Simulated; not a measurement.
Relaxing antimony (bcc)

Method: DFT, BLYP, plane waves (420 eV) with PAW, scalar-relativistic. (PAW data from PBE, frozen cores regenerated.)

k-point mesh 12×12×12, Fermi-Dirac smearing 0.1 eV, no spin polarisation. Cell and atoms relax.

Starting structure:

```yaml
crystal:
  lattice:
    - [-1.8941349331, 1.8941349331, 1.8941349331]
    - [1.8941349331, -1.8941349331, 1.8941349331]
    - [1.8941349331, 1.8941349331, -1.8941349331]
  atoms:
    - { symbol: Sb, position: [0.0, 0.0, 0.0] }
hamiltonian:
  xc: blyp
  pseudopotentials:
    kind: paw
    paw:
      Sb: "pseudopotentials/Sb.paw"
basis:
  ecutwfc: 420
  fft_grid_basis: typed
kpoints:
  mp_grid: { grid: [12, 12, 12], shift: [0, 0, 0] }
magnetization:
  spin_polarized: false
scf:
  occupations: { method: fermi_dirac, width: 0.1 }
relax:
  max_steps: 60
  f_tol: 0.01
  cell: {}
```

Q: The pressure at the start is 5.6 GPa. By how much does the volume change?

A: From 27.18 to 29.94 Å³ per atom, 10.2 %. The final cell has a = 3.912 Å.

Q: How much energy does the relaxation gain?

A: 44.3 meV per atom.

Path of the relaxation (the plane waves are chosen anew near the end, which can shift the energy a little):

```
step  E − E(final) (meV/atom)  V (Å³/atom)  P (GPa)  max force (eV/Å)
   0                    44.30       27.183     5.62             0.000
   1                     2.78       30.626    -0.99             0.000
   2                     0.59       30.058    -0.17             0.000
   3                     0.51       29.945     0.01             0.000
   4                     0.00       29.945    -0.01             0.000
```

Run time: the BLYP relaxation behind this took 2.9 s of wall time on 2 threads (processor not recorded). The program was a development build.
